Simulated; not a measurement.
Level of theory: DFT PBE, scalar-relativistic, plane waves, PAW. Settings: cutoff 420 eV, Γ-centred meshes spaced at most about 0.3 Å⁻¹, and about 0.25 Å⁻¹ or finer for metals (2π included), Gaussian smearing. No spin polarisation in the final relaxations.

Temperature and zero-point effects are left out.

Compare these two cells of Sr₂YbSb, each relaxed at this level.

A.

```
Sr Yb Sb
1.0
     6.64256    0.00000    0.00000
     0.00000    6.64256    0.00000
     0.00000    0.00000    4.08565
Sr Yb Sb
2 1 1
Direct
  0.50000 0.00000 0.00000
  0.00000 0.50000 0.00000
  0.50000 0.50000 0.50000
  0.00000 0.00000 0.00000
```

B.

```
Sr Yb Sb
1.0
     6.06048    0.00000    0.00000
    -3.03024    5.24853    0.00000
     0.00000    0.00000    5.95040
Sr Yb Sb
2 1 1
Direct
  0.33333 0.66667 0.50000
  0.66667 0.33333 0.50000
  0.00000 0.00000 0.00000
  0.00000 0.00000 0.50000
```

Question: Which form is favoured at zero pressure, and by what margin per atom?

Answer: B is lower, by 147 meV/atom. A has space group P4/mmm (No. 123), 45.1 Å³/atom and no gap on its mesh; B has space group P6/mmm (No. 191), 47.3 Å³/atom and no gap. Counting Sr or Yb atoms around Sb (for each partner element, those within 1.25 times its shortest distance or 1.15 times the sum of covalent radii, where it is the nearest in units of that sum or under 1.3; a plus sign parts groups by distance over the sum of covalent radii), A has Sb 4 and B has Sb 2+6. The lower one is the more open, so pressure narrows the difference. In A, Sr is surrounded by 2 Sb at 3.32 Å, 4 Yb at 3.90 Å and 2 Sr at 4.09 Å; Yb has 8 Sr at 3.90 Å and 2 Yb at 4.09 Å; Sb is surrounded by 4 Sr at 3.32 Å and 2 Sb at 4.09 Å. In B, around Sr lie 3 Sb at 3.50 Å and 3 Sr at 3.50 Å; around Yb lie 2 Sb at 2.98 Å and 12 Sr at 4.59 Å; Sb is surrounded by 2 Yb at 2.98 Å and 6 Sr at 3.50 Å. Both come from invented guesses. A third cell relaxed alike, in P4/mmm, lies 277 meV/atom below the lower of the two.

These runs have no spin–orbit coupling, which can matter for Sb. The 4f shell of Yb is treated without a Hubbard U. Trial moments died out on the coarse mesh in P4/mmm and P6/mmm; another magnetic start might hold. Cells relaxed within their symmetry can be saddle points.

Wall times with 4 atoms in the input, where recorded: PBE single point (4 runs), 3.4 to 22 s each; PBE cell relaxation (3 runs), 78 s to 2 min each. They ran on one thread of Intel Xeon 6975P-C (Granite Rapids). Launch command: `dft run input.yaml --threads 1 --pin off --max-ram 2560MiB --backend cpu --events-out ev --progress --plain --runs-dir out`. Each time covers all that its run computed. The hosts were shared with other jobs. The program was a development build.
